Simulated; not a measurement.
# HgO (zincblende type): a single-point run

Aim: a sound single-point run of HgO (zincblende type). The structure is shown as the input types it.

Program: an electronic-structure code. Level of theory: DFT, LDA, PAW with the program's default frozen-core files, scalar-relativistic. These are calculated values, not measurements.

1 further run of the same task is left out (it didn't finish).

## (1) The system as given

Symmetry: F-43m, No. 216, cubic system. The conventional cell has a = 5.130 Å, b = 5.130 Å, c = 5.130 Å, α = 90.00°, β = 90.00°, γ = 90.00°. Around Hg (site symmetry -43m) lie 4 O at 2.22 Å. O (site symmetry -43m) has 4 Hg at 2.22 Å as nearest neighbours.

Structure file:

```
CELL_PARAMETERS angstrom
0.00000 2.56494 2.56494
2.56494 0.00000 2.56494
2.56494 2.56494 0.00000
ATOMIC_POSITIONS crystal
Hg 0.00000 0.00000 0.00000
O 0.25000 0.25000 0.25000
```

## (2) The calculation

input.yaml reads:

```yaml
crystal:
  lattice:
    - [0.0, 2.5649414627, 2.5649414627]
    - [2.5649414627, 0.0, 2.5649414627]
    - [2.5649414627, 2.5649414627, 0.0]
  atoms:
    - { symbol: Hg, position: [0.0, 0.0, 0.0] }
    - { symbol: O, position: [0.25, 0.25, 0.25] }
kpoints:
  mp_grid: { grid: [16, 16, 16] }
  band_path:
    path:
      - [0.0, 0.0, 0.0]
      - [-0.5, -0.5, 0.0]
      - [-0.375, -0.375, 0.25]
      - [-0.375, 0.0, 0.375]
      - [0.0, 0.0, 0.0]
      - [0.0, 0.0, 0.5]
      - [-0.5, -0.25, 0.25]
      - [-0.5, -0.5, 0.0]
    npoints: 8
scf:
  Occupations: { method: fermi_dirac, width: 0.1 }
  max_iter: 100
hamiltonian:
  xc: lda
  pseudopotentials: { kind: paw }
output:
  forces: true
  stress: true
  eigenvalues: true
  populations: true
```

On the command line:

```
dft run input.yaml --threads 1 --pin off --max-ram 2048MiB --backend cpu --events-out ev --progress --plain --runs-dir out
```

Q: Will this input give a usable result? If not, why, and what should change?

The program refused the input before any cycle. The line that matters: «line 23 column 3: unknown field `Occupations`, expected one of max_iter, algorithm, n_extra_bands, self_checks, convergence, ...»

The parser met a name that isn't among its keywords: a slip in spelling.

The cure: write the keyword in its listed form.

Run time: the run behind this (2 atoms in its input) lasted 0.02 s of wall time on one thread of Arm Neoverse V2. The host was shared with other jobs. The program was a development build.
